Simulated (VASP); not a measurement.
# Settings for BN: response to an epitaxial strain

BN, P6_3mc (no. 186), 4 atoms in the cell. AM05, relaxations at fixed in-plane lattice; PAW potentials N, B (PBE set). VASP 6.6.1.

Wanted: D ln c / d ln a, c relaxed at each in-plane lattice within 0.03 d ln c / d ln a; biaxial modulus within 3 %.

The series start from Cutoff ENCUT (eV): 550; k mesh: 8 × 8 × 4; Largest in-plane strain: 0.02; EDIFFG: -0.002. Each series keeps the choices made before it, and each single choice may use up half of a tolerance. Times cover all steps of a run.

## Cutoff ENCUT (eV)

| Cutoff ENCUT (eV) | D ln c / d ln a, c relaxed at each in-plane lattice (d ln c / d ln a) | Biaxial modulus (GPa) | Time (s) |
|---|---|---|---|
| 350 | -0.128 | 1198 | 60 |
| 400 | -0.119 | 1119 | 52 |
| 450 | -0.114 | 1092 | 60 |
| 500 | -0.114 | 1089 | 63 |
| 550 | -0.115 | 1089 | 66 |
| 600 | -0.115 | 1091 | 72 |
| 700 (reference) | -0.115 | 1090 | 75 |

Chosen: 450, the loosest value from which every tighter one stays within half of the tolerance.

## k mesh

| k mesh | D ln c / d ln a, c relaxed at each in-plane lattice (d ln c / d ln a) | Biaxial modulus (GPa) | Time (s) |
|---|---|---|---|
| 4 × 4 × 2 | -0.096 | 1110 | 44 |
| 6 × 6 × 3 | -0.111 | 1093 | 48 |
| 8 × 8 × 4 | -0.114 | 1092 | 60 |
| 10 × 10 × 5 | -0.114 | 1092 | 63 |
| 13 × 13 × 7 (reference) | -0.114 | 1092 | 91 |

Chosen: 6 × 6 × 3.

## Largest in-plane strain

| Largest in-plane strain | D ln c / d ln a, c relaxed at each in-plane lattice (d ln c / d ln a) | Biaxial modulus (GPa) | Time (s) |
|---|---|---|---|
| 0.03 | -0.112 | 1097 | 50 |
| 0.02 | -0.111 | 1093 | 48 |
| 0.01 | -0.109 | 1090 | 41 |
| 0.005 (reference) | -0.104 | 1088 | 38 |

Chosen: 0.03.

## EDIFFG

| EDIFFG | D ln c / d ln a, c relaxed at each in-plane lattice (d ln c / d ln a) | Biaxial modulus (GPa) | Time (s) |
|---|---|---|---|
| -0.05 | -0.101 | 1098 | 37 |
| -0.02 | -0.107 | 1097 | 39 |
| -0.01 | -0.106 | 1098 | 38 |
| -0.005 | -0.110 | 1097 | 46 |
| -0.002 | -0.112 | 1097 | 50 |
| -0.0005 (reference) | -0.112 | 1097 | 53 |

Chosen: -0.05.

## All choices together

| Input | D ln c / d ln a, c relaxed at each in-plane lattice (d ln c / d ln a) | Biaxial modulus (GPa) | Time (s) |
|---|---|---|---|
| only the atoms relax, so c stays (naive) | 0.000 | 1097 | 53 |
| chosen settings | -0.101 | 1098 | 37 |
| reference settings throughout | -0.115 | 1087 | 117 |

The tolerance is met.

## The input

INCAR.step1:
```
SYSTEM = BN
PREC = Accurate
ENCUT = 450
EDIFF = 1E-8
ISMEAR = 0
SIGMA = 0.05
LREAL = .False.
LASPH = .True.
NELM = 100
ALGO = Normal
LWAVE = .False.
LCHARG = .False.
GGA = AM
IBRION = 2
NSW = 60
ISIF = 3
EDIFFG = -0.002
POTIM = 0.5
KPAR = 4
```

INCAR.step2, as INCAR.step1 but for:
```
- EDIFFG = -0.002
+ EDIFFG = -0.05
+ LATTICE_CONSTRAINTS = .FALSE. .FALSE. .TRUE.
```

KPOINTS:
```
Automatic mesh
0
Gamma
  6 6 3
  0 0 0
```

POSCAR.step1:
```
BN
1.0
    2.5539396000      0.0000000000      0.0000000000
   -1.2769698000      2.2117765700      0.0000000000
    0.0000000000      0.0000000000      4.2268550000
N B
2 2
Direct
    0.3333333300      0.6666666700      0.1252760000
    0.6666666700      0.3333333300      0.6252760000
    0.3333333300      0.6666666700      0.4997240000
    0.6666666700      0.3333333300      0.9997240000
```

POSCAR.step2:
```
BN
1.0
    2.5390153435      0.0000000000      0.0000000000
   -1.2695076717      2.1988517848      0.0000000000
    0.0000000000      0.0000000000      4.1989443748
N B
2 2
Direct
    0.3333333300      0.6666666700      0.1252657546
    0.6666666700      0.3333333300      0.6252657546
    0.3333333300      0.6666666700      0.4997342454
    0.6666666700      0.3333333300      0.9997342454
```

POSCAR.step4:
```
BN
1.0
    2.4628448832      0.0000000000      0.0000000000
   -1.2314224416      2.1328862312      0.0000000000
    0.0000000000      0.0000000000      4.1989443748
N B
2 2
Direct
    0.3333333300      0.6666666700      0.1252657546
    0.6666666700      0.3333333300      0.6252657546
    0.3333333300      0.6666666700      0.4997342454
    0.6666666700      0.3333333300      0.9997342454
```

POSCAR.step6:
```
BN
1.0
    2.5009301133      0.0000000000      0.0000000000
   -1.2504650567      2.1658690080      0.0000000000
    0.0000000000      0.0000000000      4.1989443748
N B
2 2
Direct
    0.3333333300      0.6666666700      0.1252657546
    0.6666666700      0.3333333300      0.6252657546
    0.3333333300      0.6666666700      0.4997342454
    0.6666666700      0.3333333300      0.9997342454
```

POSCAR.step8:
```
BN
1.0
    2.5771005736      0.0000000000      0.0000000000
   -1.2885502868      2.2318345616      0.0000000000
    0.0000000000      0.0000000000      4.1989443748
N B
2 2
Direct
    0.3333333300      0.6666666700      0.1252657546
    0.6666666700      0.3333333300      0.6252657546
    0.3333333300      0.6666666700      0.4997342454
    0.6666666700      0.3333333300      0.9997342454
```

POSCAR.step10:
```
BN
1.0
    2.6151858038      0.0000000000      0.0000000000
   -1.3075929019      2.2648173383      0.0000000000
    0.0000000000      0.0000000000      4.1989443748
N B
2 2
Direct
    0.3333333300      0.6666666700      0.1252657546
    0.6666666700      0.3333333300      0.6252657546
    0.3333333300      0.6666666700      0.4997342454
    0.6666666700      0.3333333300      0.9997342454
```

Commands (each step's output is kept before the next begins):
```
cat potpaw_PBE.64/N/POTCAR potpaw_PBE.64/B/POTCAR > POTCAR
cp INCAR.step1 INCAR
cp POSCAR.step1 POSCAR
mpirun -np 4 vasp_std > vasp.out
# POSCAR: the relaxed cell with a and b scaled by 1
cp INCAR.step2 INCAR
cp POSCAR.step2 POSCAR
mpirun -np 4 vasp_std > vasp.out
cp CONTCAR POSCAR
mpirun -np 4 vasp_std > vasp.out
# POSCAR: the relaxed cell with a and b scaled by 0.97
cp POSCAR.step4 POSCAR
mpirun -np 4 vasp_std > vasp.out
cp CONTCAR POSCAR
mpirun -np 4 vasp_std > vasp.out
# POSCAR: the relaxed cell with a and b scaled by 0.985
cp POSCAR.step6 POSCAR
mpirun -np 4 vasp_std > vasp.out
cp CONTCAR POSCAR
mpirun -np 4 vasp_std > vasp.out
# POSCAR: the relaxed cell with a and b scaled by 1.015
cp POSCAR.step8 POSCAR
mpirun -np 4 vasp_std > vasp.out
cp CONTCAR POSCAR
mpirun -np 4 vasp_std > vasp.out
# POSCAR: the relaxed cell with a and b scaled by 1.03
cp POSCAR.step10 POSCAR
mpirun -np 4 vasp_std > vasp.out
cp CONTCAR POSCAR
mpirun -np 4 vasp_std > vasp.out
```

The chosen input took VASP 6.6.1 37 s on 4 cores (Intel Xeon 6975P-C (Granite Rapids)), a shared host.
